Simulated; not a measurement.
# Forms of KBr: one energy to predict

All numbers below come from DFT PBE, scalar-relativistic, plane waves, PAW. Settings: cutoff 420 eV, Γ-centred meshes spaced at most about 0.3 Å⁻¹ (2π included), Gaussian smearing. No spin polarisation.

All energies are static (0 K, no zero-point motion). Rows are sorted by volume; energies count from the lowest form computed. Coordination counts Br atoms around K (those within 1.25 times the shortest such distance or 1.15 times the sum of covalent radii). The table shows 7 of 8 forms computed.

```
row                            form             source  atoms  coordination  V (Å³/atom)  gap on mesh (eV)  ΔE (meV/atom)
  1    caesium chloride type, Pm-3m  Materials Project      2           K 8         33.1              3.86             73
  2           rock salt type, Fm-3m                COD      2           K 6         37.7              4.31              0
  3                        P6_3/mmc           invented      8           K 6         37.8              4.25             13
  4  nickel arsenide type, P6_3/mmc           invented      4           K 6         37.8              4.24             25
  5    tungsten carbide type, P-6m2           invented      2           K 6         37.9              4.07             49
  6                        P6_3/mmc           invented      4           K 5         46.3              4.14              ?
  7                             R3m           invented      2           K 4         51.5              4.23             93
```

The cell of row 6:

```cif
data_structure
_symmetry_space_group_name_H-M 'P6_3/mmc'
_symmetry_Int_Tables_number 194
_cell_length_a 5.6756
_cell_length_b 5.6756
_cell_length_c 6.6440
_cell_angle_alpha 90.000
_cell_angle_beta 90.000
_cell_angle_gamma 120.000
_cell_volume 185.35
loop_
_atom_site_label
_atom_site_type_symbol
_atom_site_symmetry_multiplicity
_atom_site_Wyckoff_symbol
_atom_site_fract_x
_atom_site_fract_y
_atom_site_fract_z
_atom_site_occupancy
K1 K 2 d 0.66667 0.33333 0.25000 1
Br1 Br 2 c 0.33333 0.66667 0.25000 1
```

Question: Estimate the missing energy, and say where the row ranks.

Answer: 41 meV/atom, which puts it above row 4 and below row 5. Counting Br atoms around K, row 6 has K 5 and the lowest form (row 2) has K 6.

The lowest form is a structure that the Crystallography Open Database (COD) lists.

Kohn–Sham gaps at this level usually fall short of measured ones. Cells relaxed within their symmetry can be saddle points. Some structure types and database cells were kept out of the candidates from the start, so a known form may be missing.
